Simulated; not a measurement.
The elements of this relaxed trial crystal are hidden behind letters.

```
lattice vectors (Å)
   3.1526    0.0000    0.0000
   0.0000    3.1526    0.0000
   0.0000    0.0000    5.1769
fractional positions
X 0.5000 0.0000 0.2680
X 0.0000 0.5000 0.7320
Z 0.5000 0.0000 0.6622
Z 0.0000 0.5000 0.3378
Z 0.0000 0.0000 0.0000
Z 0.5000 0.5000 0.0000
```

Theory: DFT PBE, scalar-relativistic, plane waves, PAW. Cutoff 420 eV, Γ-centred 10×10×6 mesh (6-atom cell), Gaussian smearing of 0.10 eV, no spin polarisation.

```
Space group                                : P4/nmm (No. 129)
Conventional cell                          : a = 3.153 Å, c = 5.177 Å
Volume per atom                            : 8.58 Å³
Density                                    : 11.65 g/cm³
Formation energy                           : −0.37 eV/atom
Gap on the 10×10×6 mesh of the 6-atom cell : 0 eV (a metal)
```

Energies are uncorrected and count from the elements' standard states at the same level.

Problem. X is a d-block element of period 6 and Z is an s-block element of period 1. Which elements are they?

Solution. X = Hf, Z = H, so the formula is HfH2, here in the Cu2Sb type. Density times volume gives a mean mass of 11.65 × 8.58/1.6605 = 60.2 u per atom, and this set has 60.2 u. Among the elements that the hints allow, only these give it. Hf has 5 H at 2.04–2.10 Å, 4 H at 2.26 Å, 1 H at 3.14 Å and 8 Hf at 3.15–3.28 Å; around H on a site of symmetry 4mm lie 1 Hf at 2.04 Å, 4 Hf at 2.26 Å and 4 H at 2.35 Å; H on a site of symmetry -4m2 has 4 Hf at 2.10 Å and 8 H at 2.23–2.35 Å.

These runs have no spin–orbit coupling, which can matter for Hf. Symmetry constrained the relaxation, so the result can be a saddle point. Another cell of the same search, in I4/mmm, lies 105 meV/atom lower, so this cell isn't the stable form at this level.

Run times: 3 of the runs behind this (PBE cell relaxation; inputs of 3 to 6 atoms) needed 38 to 78 s of wall time each, on one thread of Intel Xeon Platinum 8259CL (Skylake/Cascade Lake). Launch command: `dft run input.yaml --threads 1 --pin off --max-ram 2560MiB --backend cpu --events-out ev --progress --plain --runs-dir out`. The hosts were shared, so the times are rough. The program was a development build.
